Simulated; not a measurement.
These are results of an electronic-structure code, DFT PBE, scalar-relativistic, plane waves, PAW, and for the lanthanide a 4f-in-core norm-conserving potential, not measurements. Settings: cutoff 770 eV, Γ-centred meshes spaced at most about 0.3 Å⁻¹, and about 0.25 Å⁻¹ or finer for metals (2π included), Gaussian smearing. No spin polarisation.

All energies are static (0 K, no zero-point motion).

Two relaxed structures of ErBe:

A.

```
Er Be
1.0
     3.36887    0.00000    0.00000
     0.00000    3.36887    0.00000
     0.00000    0.00000    3.36887
Er Be
1 1
Direct
  0.50000 0.50000 0.50000
  0.00000 0.00000 0.00000
```

B.

```
Er Be
1.0
     3.09122    0.00000    0.00000
     0.00000    3.09122    0.00000
     0.00000    0.00000    7.85377
Er Be
2 2
Cartesian
  1.5456 0.0000 6.4482
  0.0000 1.5456 1.4055
  1.5456 0.0000 3.4769
  0.0000 1.5456 4.3768
```

Task: Which would you expect to be lower, and how large is the difference?

Result: A is lower, by 185 meV/atom. A has the caesium chloride type, space group Pm-3m (No. 221), 19.1 Å³/atom and no gap on its mesh; B has space group P4/nmm (No. 129), 18.8 Å³/atom and no gap. Counting all near atoms (those within 1.25 times the shortest distance at each site; a plus sign parts nearer from farther groups), A has Er 8+6, Be 8+6 and B has Er 9+4, Be 4. Even the lower one lies +0.09 eV/atom against the reference forms of the elements (uncorrected), so neither is stable at this level. Both come from invented guesses.

Cells relaxed within their symmetry can be saddle points.

The lanthanide is trivalent by construction, without f bands, f moments or other valences.
